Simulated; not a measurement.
## Structure search: one BeZn₂Se₃ candidate

Method: DFT PBE, scalar-relativistic, plane waves, PAW. Cutoff 420 eV, Gaussian smearing, Γ-centred meshes. Cell and atoms relax first on a coarse mesh, the cell is then made exact in the group found at 0.06 to 0.08 Å, and last on a converged mesh; the steps can't lower the symmetry of their start. No spin polarisation.

This trial cell of BeZn₂Se₃ was written down by chemical analogy (Imm2, No. 44). Its size is a guess.

Space group Imm2 (No. 44). a = 3.850 Å, b = 11.560 Å, c = 5.450 Å, α = 90.00°, β = 90.00°, γ = 90.00°
```csv
atom,site,symmetry,x,y,z
Be,2a,mm2,0.0000,0.0000,0.0000
Zn,4d,m..,0.0000,0.3333,0.0000
Se,2b,mm2,0.5000,0.0000,0.7500
Se,4d,m..,0.5000,0.3333,0.7500
```

The zero of energy is the elements' standard structures at the same level; no fitted shifts are applied.

Question: Where does the relaxation end?

Answer: The symmetry stays Imm2 (No. 44). The volume per atom grows by 5.4 %, from 20.2 to 21.3 Å³. The shortest distance goes from 2.36 Å (Be–Se and Zn–Se) to 2.24 Å (Be–Se). Conventional cell: a = 3.909 Å, b = 11.735 Å, c = 5.573 Å. Be has 4 Se at 2.24–2.31 Å; Zn has 4 Se at 2.46–2.48 Å; Se on a site of symmetry mm2 has 2 Be at 2.31 Å and 2 Zn at 2.48 Å; around Se on a site of symmetry m lie 1 Be at 2.24 Å and 3 Zn at 2.46–2.48 Å.

```yaml
crystal:
  lattice:
    - [-1.95454, 5.86771, 2.78665]
    - [1.95454, -5.86771, 2.78665]
    - [1.95454, 5.86771, -2.78665]
  atoms:
    - { symbol: Be, position: [0.00226, 0.00226, 0.00000] }
    - { symbol: Zn, position: [0.33750, 0.00050, 0.33700] }
    - { symbol: Zn, position: [0.66350, 0.00050, 0.66300] }
    - { symbol: Se, position: [0.78252, 0.28252, 0.50000] }
    - { symbol: Se, position: [0.07556, 0.23211, 0.84344] }
    - { symbol: Se, position: [0.38867, 0.23211, 0.15656] }
```

Question: How does it come out in energy, and is it a metal?

Answer: The energy over the elements is −0.724 eV/atom and the gap on the 8×8×8 mesh of the 6-atom cell is 1.86 eV.

Whether it is stable depends on the other phases of the system, which aren't compared here.

The last run used Gaussian smearing of 0.02 eV. Kohn–Sham gaps at this level usually fall short of measured ones. The reference form of Se is held partly by dispersion forces, which this level lacks. A later test with randomly moved atoms came back to the same energy, though modes that don't fit the test's cell weren't probed.

Run times: of two of the runs behind this (PBE cell relaxation; inputs of 6 atoms), the shorter took 16 s of wall time and the longer 68 s, on one thread of AMD EPYC 9R45 (Zen 5). Launch command: `dft run input.yaml --threads 1 --pin off --max-ram 2560MiB --backend cpu --events-out ev --progress --plain --runs-dir out`. The hosts were shared, and the program was a development build.
